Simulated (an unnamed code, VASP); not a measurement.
## MgGe2 in VASP and in the unnamed code

```
Mg Ge
1.0
     0.00000    3.99211    3.99211
     3.99211    0.00000    3.99211
     3.99211    3.99211    0.00000
Mg Ge
2 4
Direct
  0.00000 0.00000 0.00000
  0.25000 0.25000 0.25000
  0.62500 0.62500 0.62500
  0.12500 0.62500 0.62500
  0.62500 0.62500 0.12500
  0.62500 0.12500 0.62500
```

Change from the starting cell: species swapped into the Be2Ag type (Fd-3m, No. 227).

Alike in both runs: task relaxation of cell and atoms; functional PBE; k mesh 8 × 8 × 8; occupations gaussian, width 0.1 eV; no spin polarisation.

```csv
,VASP,unnamed code
version,VASP 6.6.1,unnamed code
potentials or method,"VASP PAW PBE potentials, release 64 (Mg, Ge_d)","scalar-relativistic, plane waves, PAW"
plane-wave cutoff (eV),600,420
valence electrons in the cell,60,76
```

|  | VASP | unnamed code | unnamed code less VASP |
| --- | --- | --- | --- |
| gap on the k mesh at the Fermi level, each at its own relaxed structure (eV) | none | none | - |
| relaxed volume (Å³/atom) | 20.54 | 20.56 | +0.020 |
| relaxed cell length with the largest relative difference (Å) | 5.586 | 5.588 | +0.0019 |
| energy change over the relaxation (meV/atom) | -3 | -3 | +0.2 |

A gap of «none» marks a metal or a gap that the smearing closes. The two sets of potentials don't hold the same shells in valence.

How long it took:

- unnamed code: 27 s of wall time on 1 thread of an Intel Xeon Platinum 8488C (Sapphire Rapids), started by `dft run input.yaml --threads 1 --pin off --max-ram 2048MiB --backend cpu --events-out ev --progress --plain --runs-dir out`.

Each time is that of a single run on a host shared with other jobs, which can slow it. The unnamed code's time covers its whole relaxation, of 4 steps. The unnamed code was a development build. These times show the scale of the cost.
